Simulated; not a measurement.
Level of theory: DFT PBE, scalar-relativistic, plane waves, PAW. Cutoff 420 eV, Γ-centred meshes of about 0.25 Å⁻¹ or finer for metals and 0.3 Å⁻¹ for insulators (2π included), Gaussian smearing. No spin polarisation.

All energies are static (0 K, no zero-point motion).

Two forms of Sc2Ga5As were relaxed alike.

A.

```
CELL_PARAMETERS angstrom
3.90058 0.00000 0.00000
0.00000 3.90058 0.00000
0.00000 0.00000 9.44608
ATOMIC_POSITIONS crystal
Sc 0.50000 0.50000 0.50000
Sc 0.00000 0.00000 0.00000
Ga 0.00000 0.50000 0.75967
Ga 0.50000 0.00000 0.75967
Ga 0.50000 0.50000 0.00000
Ga 0.00000 0.50000 0.24033
Ga 0.50000 0.00000 0.24033
As 0.00000 0.00000 0.50000
```

B.

```
CELL_PARAMETERS angstrom
4.05989 0.00000 0.00000
0.00000 4.05989 0.00000
0.00000 0.00000 8.69124
ATOMIC_POSITIONS crystal
Sc 0.00000 0.00000 0.50000
Sc 0.00000 0.00000 0.00000
Ga 0.00000 0.50000 0.74010
Ga 0.50000 0.00000 0.74010
Ga 0.50000 0.50000 0.50000
Ga 0.00000 0.50000 0.25990
Ga 0.50000 0.00000 0.25990
As 0.50000 0.50000 0.00000
```

Question: Which arrangement of the elements on these sites is preferred, and by what margin?

Answer: B is lower, by 13 meV/atom. The two share one framework of sites and differ in which element sits where. A has space group P4/mmm (No. 123), 18.0 Å³/atom and no gap on its mesh; B has space group P4/mmm (No. 123), 17.9 Å³/atom and no gap. Counting Ga or Sc atoms around As (for each partner element, those within 1.25 times its shortest distance or 1.15 times the sum of covalent radii, where it is the nearest in units of that sum or under 1.3; a plus sign parts groups by distance over the sum of covalent radii), A has As 4 and B has As 4+8. Both come from trial cells of a structure search, whose lowest cell (P4/nmm, 18.4 Å³/atom) lies 20 meV/atom below the lower of the two.

The k mesh leaves some 4 meV/atom of noise in the energy of each metallic cell. Trial moments fell under 0.15 μB along the way in P4/mmm; another start might hold them. Cells relaxed within their symmetry can be saddle points.

Wall time of the runs, where recorded: PBE single point (2 runs, 8 atoms), 29 to 32 s each; PBE cell relaxation (3 runs, 8 to 16 atoms), 2.8 to 8 min each. They ran on one thread of Intel Xeon at 2.7 GHz. Launch command: `dft run input.yaml --threads 1 --pin off --max-ram 2560MiB --backend cpu --events-out ev --progress --plain --runs-dir out`. The times give a sense of scale, and aren't a controlled comparison. The hosts were shared, and the program was a development build.
